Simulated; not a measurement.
InP (zincblende), relaxed with r2SCAN. The symmetry is F-43m (No. 216, cubic); a = 5.908 Å in the conventional setting, 25.77 Å³ an atom. In has 4 P at 2.56 Å; P has 4 In at 2.56 Å.

The axes x, y and z are those of this cell:
```
In P
1.0
     0.00000    2.95379    2.95379
     2.95379    0.00000    2.95379
     2.95379    2.95379    0.00000
In P
1 1
Direct
  0.00000 0.00000 0.00000
  0.25000 0.25000 0.25000
```

Unstrained: The PBE gap is direct at Γ: 0.586 eV. With r2SCAN the gap is 1.026 eV and direct, at Γ. The HSE06 gap is direct at Γ: 1.357 eV. Meshes: PBE 8×8×8, r2SCAN 8×8×8, HSE06 6×6×6. Strains are changes of length per length, and xy shears are angles. After each strain the atoms were relaxed again with r2SCAN within the symmetry that the strain leaves, so tilts or polar shifts that break it weren't tested; points keep the names that they have in the unstrained zone. The values are computed, spin-unpolarised, and not measurements.

(1) One strain changed the r2SCAN stress by xx -1.56, yy -1.56, zz +0.03 GPa (compression positive) and the gap by -0.199 eV (PBE), -0.209 eV (r2SCAN), -0.217 eV (HSE06). Which kind of strain was it, and roughly how large?

(2) Estimate what xy shear, engineering strain (angle) +4.52 % does to the gap.

(3) Estimate what biaxial +2.56 % in x and y, z held does to the gap.

Answers

(1) Epitaxial +1.79 % in the xy plane, free normal strain -2.01 %. The pattern of the stress gives the kind; the size needs the stiffness, so it is an estimate.

(2) PBE: the gap goes from 0.586 to 0.411 eV (-0.175 eV); with r2SCAN the top three valence levels at Γ, degenerate before, become 1+1+1 from the top over 295 meV. r2SCAN: the gap goes from 1.026 to 0.836 eV (-0.190 eV). HSE06: the gap goes from 1.357 to 1.167 eV (-0.190 eV). The r2SCAN energy rises by 7.5 meV an atom.

(3) PBE: the gap goes from 0.586 to 0.234 eV (-0.352 eV); with r2SCAN the top three valence levels at Γ, degenerate before, become 1+2 from the top over 113 meV. r2SCAN: the gap goes from 1.026 to 0.652 eV (-0.374 eV). HSE06: the gap goes from 1.357 to 0.964 eV (-0.393 eV). The r2SCAN energy rises by 15.2 meV an atom.

No spin-orbit coupling is included; it can move band edges with weight on the heavy atoms by tenths of an eV.

The meshes of the hybrids are coarse, so their gaps aren't converged to the digits shown.

The splittings at Γ are without spin-orbit coupling, which regroups them where it is of like size or larger.

Wall-clock times with 2 atoms in the input: PBE single point (4 runs), 1.2 to 2.8 s each; r2SCAN single point (4 runs), 2.8 to 5.7 s each; HSE06 single point (4 runs), 31 s to 1.9 min each. They ran on 4 threads of Intel Xeon at 2.5 GHz (Skylake/Cascade Lake), where recorded. Launch command of the longest: `dft run input.yaml --threads 4 --pin off --max-ram 4608MiB --backend cpu --events-out ev --progress --plain --runs-dir out`. This isn't a like-for-like benchmark. Some hosts were shared, so the times are rough. The program was a development build.
